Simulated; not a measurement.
Crystal: RhSe2.

```
Rh Se
1.0
     0.00000    3.09182    3.09182
     3.09182    0.00000    3.09182
     3.09182    3.09182    0.00000
Rh Se
1 2
Direct
  0.00000 0.00000 0.00000
  0.25000 0.25000 0.25000
  0.75000 0.75000 0.75000
```

The cell comes from a database or a generator and needn't be the stable form of this composition.

- Program: an electronic-structure code
- Task: single point
- Functional: PBE
- Potentials or basis: built-in PAW
- Cutoff: 420 eV (not typed: the program's choice for these potentials)
- k mesh: 8 × 8 × 8
- Occupations: fermi-dirac, width 0.05 eV
- Spin: no spin polarisation

On this cell: pressure -2.7 GPa; largest force zero by symmetry; band gap on the k mesh none (metal or under the smearing width).

The same run follows on a disturbed copy (atoms moved at random, drawn with an rms of 0.05 Å):

```
Rh Se
1.0
     0.00000    3.09182    3.09182
     3.09182    0.00000    3.09182
     3.09182    3.09182    0.00000
Rh Se
1 2
Direct
  0.00175 0.01254 0.00499
  0.24452 0.24925 0.25698
  0.74753 0.75551 0.74830
```

Task: What does the disturbed cell give?

Result: The energy (extrapolated to zero smearing) moves by +3.5 meV/atom; pressure -2.5 GPa; largest force 0.260 eV/Å; band gap on the k mesh none (metal or under the smearing width).

Forces in eV/Å, atoms in the order of the input:
```
Rh  -0.150 -0.102 -0.186
Se   0.055  0.000  0.199
Se   0.095  0.102 -0.013
```

Stress tensor (GPa, compression positive):
```
-2.55  0.09  0.02
 0.09 -2.56  0.02
 0.02  0.02 -2.52
```

Of two timed runs behind this (PBE single point; inputs of 3 atoms), the shorter took 1.3 s of wall time and the longer 27 s, on 2 threads of Arm Neoverse V2. Launch command: `dft run input.yaml --threads 2 --pin off --max-ram 5120MiB --backend cpu --events-out ev --progress --plain --runs-dir out`. The hosts were shared with other jobs. The program was a development build.
